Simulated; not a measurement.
The calculation used an electronic-structure code, DFT PBE, scalar-relativistic, plane waves, PAW. Settings: cutoff 420 eV, Γ-centred meshes spaced at most about 0.3 Å⁻¹, and about 0.25 Å⁻¹ or finer for metals (2π included), Gaussian smearing. No spin polarisation.

Temperature and zero-point effects are left out.

Question: Order these relaxed structures of In₂Ge by energy, lowest first, with the energy over the lowest of them.
A.

Space group I4/mmm (No. 139). a = 3.820 Å, b = 3.820 Å, c = 10.102 Å, α = 90.00°, β = 90.00°, γ = 90.00°
```
atom  site  symmetry       x       y       z
  In    4e       4mm  0.5000  0.5000  0.1584
  Ge    2a     4/mmm  0.0000  0.0000  0.0000
```

B.

Space group P6_3/mmc (No. 194). a = 3.466 Å, b = 3.466 Å, c = 14.570 Å, α = 90.00°, β = 90.00°, γ = 120.00°
```csv
atom,site,symmetry,x,y,z
In,4f,3m.,0.3333,0.6667,0.5922
Ge,2c,-6m2,0.3333,0.6667,0.2500
```

Answer: A (0 meV/atom), B (13 meV/atom). Forms: A MoSi2 (C11b) type, I4/mmm; B anti-2H molybdenite type, P6_3/mmc. Counting Ge atoms around In (those within 1.25 times the shortest such distance or 1.15 times the sum of covalent radii, 1.27 where that leaves under three; a plus sign parts nearer from farther groups; the shortest distance is added where it exceeds 1.18 times the sum of covalent radii): A has In 4+1 from 3.1 Å; B has In 3. Both come from invented guesses. Even the lowest of the cells shown lies +0.15 eV/atom against the elements.

The k mesh leaves some 4 meV/atom of noise in the energy of each metallic cell. Cells relaxed within their symmetry can be saddle points. Some types were kept out of the candidates beforehand, so the set may lack a known form.
